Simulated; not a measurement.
**A free layer of SnSe2**

The task here is to estimate one member of a computed series from the others.

Method: DFT PBE+D3(BJ), scalar-relativistic, plane waves, PAW.

## The system as given

Symmetry: P-3m1, No. 164, trigonal system. The conventional cell has a = 3.825 Å, b = 3.825 Å, c = 32.000 Å, α = 90.00°, β = 90.00°, γ = 120.00°. Sn (site symmetry -3m) has 6 Se at 2.73 Å as nearest neighbours. Se (site symmetry 3m) is surrounded by 3 Sn at 2.73 Å.

Coordinates:

```cif
data_structure
_symmetry_space_group_name_H-M 'P 1'
_symmetry_Int_Tables_number 1
_cell_length_a 3.8247
_cell_length_b 3.8247
_cell_length_c 32.0000
_cell_angle_alpha 90.000
_cell_angle_beta 90.000
_cell_angle_gamma 120.000
_cell_volume 405.40
loop_
_atom_site_label
_atom_site_type_symbol
_atom_site_fract_x
_atom_site_fract_y
_atom_site_fract_z
_atom_site_occupancy
Sn1 Sn 0.00000 0.00000 0.50000 1
Se1 Se 0.33333 0.66667 0.55002 1
Se2 Se 0.66667 0.33333 0.44998 1
```

The sheet was relaxed beforehand at this level: -16964.1337 eV a cell, gap on the mesh 0.82 eV, ionisation potential 5.96 eV, electron affinity 5.14 eV.

The first run:

The input, input.yaml:

```yaml
crystal:
  lattice:
    - [3.9012290389, 0.0, 0.0]
    - [-1.9506145194, 3.3785634537, 0.0]
    - [0.0, 0.0, 32.0]
  atoms:
    - { symbol: Sn, position: [0.0, 0.0, 0.5] }
    - { symbol: Se, position: [0.3333333333, 0.6666666667, 0.5500189965] }
    - { symbol: Se, position: [0.6666666667, 0.3333333333, 0.4499810035] }
  periodic: [true, true, false]
basis:
  ecutwfc: 420
kpoints:
  mp_grid: { grid: [9, 9, 1] }
  band_path:
    path:
      - [0, 0, 0]
      - [0.5, 0, 0]
      - [0.333333333333, 0.333333333333, 0]
      - [0, 0, 0]
    npoints: 8
hamiltonian:
  xc: pbe
  dispersion: d3bj
scf:
  occupations: { method: gaussian, width: 0.02 }
output:
  forces: true
  stress: true
  eigenvalues: true
relax:
  adjacent_minimum: "off"
  f_tol: 0.01
  max_steps: 40
```

Among the steps run: +2 % Biaxial strain; Biaxial strain: -2 %; +4 % Biaxial strain; -4 % Biaxial strain; +7 % Biaxial strain.

One table of the session follows, with a row left open; its other results are not shown here.

It belongs to the step «Response to biaxial strain». 

```
strain (%)  energy (meV/cell)  thickness (Å)
        -4              110.3          3.297
        -2               26.0          3.249
         0                0.0          3.201
        +2                  ?              ?
        +4               89.8          3.101
        +7              253.3          3.019
```

**Question.** Estimate the row for strain (%) = +2.

Worked estimate for «energy (meV/cell)». A straight line through the neighbours (0, 0.0) and (4, 89.8) gives 0.0 + (89.8 − 0.0) × (2 − 0) / (4 − 0) = 44.9; a parabola fitted to 4 rows on both sides gives 25.1.

As computed: energy (meV/cell): 23.8; thickness (Å): 3.151. In «energy (meV/cell)» the line misses by +21.1 and the parabola by +1.3.

To keep in mind: Warnings in the runs' records: stress scf threshold loose.

Timing: 8 of the runs behind this (inputs of 3 atoms) took 35 to 95 s of wall time each (median 56 s), on 1 to 2 threads of Arm Neoverse V2 (where recorded). Of these: PBE+D3(BJ) cell relaxation, 35 s on 2 threads; PBE+D3(BJ) relaxation (5 runs), 44 to 87 s each on one thread; PBE+D3(BJ) single point, 95 s on one thread. Each time covers all that its run computed. Some hosts were shared, and the program was a development build.
